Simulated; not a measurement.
# Rb2Te: a single-point run

Wanted: a converged single-point run for Rb2Te, and a check of what comes out. The structure is shown as the input types it.

Method: density functional or hybrid calculation with the settings of its input, plane waves (as first typed).

2 further runs of the same task are left out: 1 for a known fault of the program, 1 that didn't finish.

**1. The system as given**

It takes space group Fm-3m (No. 225, cubic). Conventional cell: a = 8.552 Å, b = 8.552 Å, c = 8.552 Å, α = 90.00°, β = 90.00°, γ = 90.00°. Te (site symmetry m-3m) has 8 Rb at 3.70 Å as nearest neighbours. Rb (site symmetry -43m) is surrounded by 4 Te at 3.70 Å.

Coordinates:

```xyz
3
Lattice="0.0000 4.2762 4.2762 4.2762 0.0000 4.2762 4.2762 4.2762 0.0000" Properties=species:S:1:pos:R:3 pbc="T T T"
Te    0.0000    0.0000    0.0000
Rb    2.1381    2.1381    2.1381
Rb    6.4143    6.4143    6.4143
```

**2. Input and run**

File input.yaml:

```yaml
crystal:
  lattice:
    - [0.0, 4.2761695794, 4.2761695794]
    - [4.2761695794, 0.0, 4.2761695794]
    - [4.2761695794, 4.2761695794, 0.0]
  atoms:
    - { symbol: Te, position: [0.0, 0.0, 0.0] }
    - { symbol: Rb, position: [0.25, 0.25, 0.25] }
    - { symbol: Rb, position: [0.75, 0.75, 0.75] }
kpoints:
  mp_grid: { grid: [4, 4, 4] }
hamiltonian:
  xc: r2scan
scf:
  occupations: { method: fixed }
  n_extra_bands: 4
  convergence: { dr2_threshold: 1.0 }
  max_iter: 92
output:
  forces: true
  stress: true
  eigenvalues: true
```

Run with:

```sh
> dft run input.yaml --threads 4 --pin off --max-ram 3686MiB --backend cpu --events-out ev --progress --plain --runs-dir out
```

What happens when this is run?

This run ends as converged, with warnings (force scf threshold loose, stress scf threshold loose). Its log warns: «scf.convergence.dr2_threshold = 1e0 eV is looser than this run's default, which is 1e-7 eV or tighter. The error in the forces grows as the threshold's square root ...»

The threshold asked is loose, but the program put off the close and ended at dr2 = 1.6e-8, so little accuracy was lost here.

To check: delete scf.convergence.dr2_threshold (the default then holds).

Run times: of two timed runs behind this (inputs of 3 atoms), the shorter needed 2.9 s of wall time and the longer 3.3 s, on 4 threads of Arm Neoverse N1. For example: r2SCAN single point, 2.9 s. The hosts were shared, and the program was a development build.
